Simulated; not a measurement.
Al2In3 polymorphs, one row open

All numbers below come from an electronic-structure code, DFT PBE, scalar-relativistic, plane waves, PAW. All cells share a 420 eV cutoff and Γ-centred k meshes spaced about 0.3 Å⁻¹ or finer (0.25 for metals, 2π included). No spin polarisation.

These are static total energies at zero pressure. Rows are sorted by volume; energies count from the lowest form computed. Coordination counts all near atoms (those within 1.25 times the shortest distance at each site; a plus sign parts nearer from farther groups; a slash parts the counts of unlike sites).

| row | form | source | atoms | coordination | V (Å³/atom) | gap on mesh (eV) | ΔE (meV/atom) |
| --- | --- | --- | --- | --- | --- | --- | --- |
| 1 | R-3m | invented | 5 | Al 12, In 12 | 23.4 | 0 | 15 |
| 2 | P4/nmm | invented | 10 | Al 10/10+4, In 10/10+4 | 23.5 | 0 | 30 |
| 3 | P4/mmm | invented | 10 | Al 9+4/14, In 13/10+4/14 | 23.7 | 0 | 28 |
| 4 | P4/mbm | invented | 10 | Al 9, In 6+4/4+8 | 23.8 | 0 | 0 |
| 5 | P-3m1 | invented | 5 | Al 11, In 11/6+6 | 25.0 | 0 | ? |
| 6 | P4mm | invented | 5 | Al 8, In 5/8 | 27.6 | 0 | 44 |

The cell of row 5:

```
Al In
1.0
     4.80435    0.00000    0.00000
    -2.40217    4.16069    0.00000
     0.00000    0.00000    6.24770
Al In
2 3
Direct
  0.66667 0.33333 0.83986
  0.33333 0.66667 0.16014
  0.66667 0.33333 0.35902
  0.33333 0.66667 0.64098
  0.00000 0.00000 0.00000
```

Task: Estimate the missing energy, and say where the row ranks.

Result: 32 meV/atom, which puts it level, within the accuracy, with row 2 and below row 6. Counting all near atoms, row 5 has Al 11, In 11/6+6 and the lowest form (row 4) has Al 9, In 6+4/4+8.

An observed structure of this formula, if there is one, may be missing.

For metals, differences of a few meV/atom aren't resolved. Cells relaxed within their symmetry can be saddle points. Some types were kept out of the candidates beforehand, so the set may lack a known form.

Time and hardware: 12 of the runs behind this (PBE cell relaxation; inputs of 5 to 10 atoms) took 18 s to 8.5 min of wall time each (median 53 s), on one thread of Arm Neoverse V2. Launch command: `dft run input.yaml --threads 1 --pin off --max-ram 2560MiB --backend cpu --events-out ev --progress --plain --runs-dir out`. The hosts were shared, so the times are rough. The program was a development build.
